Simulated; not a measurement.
Structure search for Ti3C2

Method: DFT PBE, scalar-relativistic, plane waves, PAW. All cells share a 420 eV cutoff and Γ-centred k meshes spaced at most about 0.3 Å⁻¹ (about 0.25 or finer for metals, 2π included). Spin is collinear in cells that carry moments; the others ran without spin or lost their moments.

Formation energies are uncorrected and refer to the elements' standard structures at the same level.

These are static total energies at zero pressure. Larger cells and other orderings weren't all tried, so the list isn't exhaustive. For metals, differences of a few meV/atom aren't resolved. The reference form of C is held partly by dispersion forces, which this level lacks. The magnetic state reached may not be the lowest.

Invented guesses and database cells were relaxed alike, and ends that match in structure, energy and magnetic state were merged. ΔE counts from the first row. Coordination counts C atoms around Ti (those within 1.25 times the shortest such distance or 1.15 times the sum of covalent radii, 1.27 where that leaves under three; a plus sign parts nearer from farther groups; the shortest distance is added where it exceeds 1.18 times the sum of covalent radii; a slash parts the counts of unlike sites). The ends were matched against large subsets of the Crystallography Open Database and the Materials Project, so a missing match doesn't prove that a structure is unreported.

```tsv
#	reached from	type and space group	atoms	Å³/atom	coordination	ΔE (meV/atom)	gap on mesh (eV)	moments	in databases	checks
1	Y2O3 type (P-3m1)	P-3m1 (No. 164)	5	12.1	Ti 3/6	0	0.00	none	no match	no imaginary mode on a 3×3×1 q mesh
2	a Materials Project cell	P6_3/mmc (No. 194)	10	12.4	Ti 3/6	36	0.00	none	Materials Project	imaginary modes at Γ (to 43i cm⁻¹)
3	Li3Ga2 type (R-3m)	R-3m (No. 166)	5	12.4	Ti 3/6	36	0.00	none	no match	-
4	random cell	P4mm (No. 99)	5	14.3	Ti 2/4	721	0.00	none	no match	-
5	random cell	Amm2 (No. 38)	5	11.3	Ti 4	729	0.00	none	no match	-
6	Fe3Ge2 type (P-6m2)	P-6m2 (No. 187)	5	12.3	Ti 3/3+3	924	0.00	none	no match	-
7	random cell	Pm-3m (No. 221)	5	12.9	Ti 2+4	1067	0.00	none	no match	-
8	random cell	P6/mmm (No. 191)	5	13.0	Ti 2/6	1613	0.00	none	no match	-
9	random cell	P6/mmm (No. 191)	5	12.7	Ti 2+4	1651	0.00	none	no match	-
10	random cell	P6/mmm (No. 191)	5	16.4	Ti 4	1945	0.00	none	no match	-
11	random cell	Pmmm (No. 47)	5	17.8	Ti 4/4+4 from 3.6 Å	2012	0.00	parallel, 0.4 μB	no match	-
```

The lowest: Space group P-3m1 (No. 164), trigonal, a = 3.096 Å, c = 7.308 Å. Ti on a site of symmetry -3m is surrounded by 6 C at 2.20 Å; Ti on a site of symmetry 3m has 3 C at 2.08 Å; around C lie 3 Ti at 2.08 Å and 3 Ti at 2.20 Å. Its energy over the elements is −0.74 eV/atom. A negative formation energy is needed for stability but isn't enough: competing phases decide. It is an invented cell; the lowest one relaxed from a database has space group P6_3/mmc (No. 194) and lies 36 meV/atom higher.

```xyz
5
Lattice="3.0956 0.0000 0.0000 -1.5478 2.6809 0.0000 0.0000 0.0000 7.3079" Properties=species:S:1:pos:R:3 pbc="T T T"
Ti    0.0000    0.0000    0.0000
Ti    0.0000    1.7873    4.9614
Ti    1.5478    0.8936    2.3464
C     0.0000    1.7873    1.2898
C     1.5478    0.8936    6.0181
```

The second: Space group P6_3/mmc (No. 194), hexagonal, a = 3.072 Å, c = 15.153 Å. Around Ti on a site of symmetry 3m lie 3 C at 2.07 Å and 4 Ti at 2.86–2.95 Å; Ti on a site of symmetry -3m has 6 C at 2.20 Å; C is surrounded by 3 Ti at 2.07 Å and 3 Ti at 2.20 Å. Counting C atoms around Ti, the first and the second both have Ti 3/6. Shaken at random and relaxed again, row 1 came back. Cells without such a test can be saddle points.

```yaml
crystal:
  lattice:
    - [3.07244, 0.00000, 0.00000]
    - [-1.53622, 2.66081, 0.00000]
    - [0.00000, 0.00000, 15.15277]
  atoms:
    - { symbol: Ti, position: [0.33333, 0.66667, 0.84444] }
    - { symbol: Ti, position: [0.66667, 0.33333, 0.34444] }
    - { symbol: Ti, position: [0.66667, 0.33333, 0.15556] }
    - { symbol: Ti, position: [0.33333, 0.66667, 0.65556] }
    - { symbol: Ti, position: [0.00000, 0.00000, 0.00000] }
    - { symbol: Ti, position: [0.00000, 0.00000, 0.50000] }
    - { symbol: C, position: [0.66667, 0.33333, 0.91437] }
    - { symbol: C, position: [0.33333, 0.66667, 0.41437] }
    - { symbol: C, position: [0.66667, 0.33333, 0.58563] }
    - { symbol: C, position: [0.33333, 0.66667, 0.08563] }
```

Some types were kept out of the candidates beforehand, so the set may lack a known form.
